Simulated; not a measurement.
# BeH2 (Ia-3) at 2 levels of theory

One geometry, relaxed with PBE; plane waves with PAW potentials, scalar-relativistic. No spin polarisation. Gaps are the least over mesh and band path; pressure is positive in compression.

```
Be H
1.0
    -3.64814    3.64814    3.64814
     3.64814   -3.64814    3.64814
     3.64814    3.64814   -3.64814
Be H
8 16
Direct
  0.21950 0.21950 0.21950
  0.50000 0.00000 0.28050
  0.28050 0.50000 0.00000
  0.00000 0.28050 0.50000
  0.78050 0.78050 0.78050
  0.50000 0.00000 0.71950
  0.71950 0.50000 0.00000
  0.00000 0.71950 0.50000
  0.44504 0.19504 0.25000
  0.25000 0.44504 0.19504
  0.19504 0.25000 0.44504
  0.00000 0.00000 0.00000
  0.30496 0.75000 0.05496
  0.75000 0.05496 0.30496
  0.50000 0.00000 0.50000
  0.05496 0.30496 0.75000
  0.50000 0.50000 0.00000
  0.00000 0.50000 0.50000
  0.55496 0.80496 0.75000
  0.75000 0.55496 0.80496
  0.80496 0.75000 0.55496
  0.69504 0.25000 0.94504
  0.25000 0.94504 0.69504
  0.94504 0.69504 0.25000
```

```tsv
level	cutoff (eV)	k mesh	gap (eV)	pressure (GPa)
PBE	420	6×6×6	5.10	0.0
```

Task: What comes out on the same cell with r2SCAN?

Result:
```json
{"level": "r2SCAN", "cutoff (eV)": "500", "k mesh": "6×6×6", "gap (eV)": "5.62", "pressure (GPa)": "-0.9"}
```

Another cell of BeH2 relaxed alike, in I-43m, lies 25 meV/atom lower, so this cell isn't the stable form at this level.

The cell was found from a structure generator's guess, not taken from experiment.

Wall times, where recorded: PBE cell relaxation (2 runs, 18 to 24 atoms), 8.8 to 17 s each; PBE single point (24 atoms), 32 s; r2SCAN single point (24 atoms), 51 s. They ran on one thread of AMD EPYC 9R14 (Zen 4) or Arm Neoverse V1. The times give a sense of scale, and aren't a controlled comparison. The hosts were shared, so the times are rough. The program was a development build.
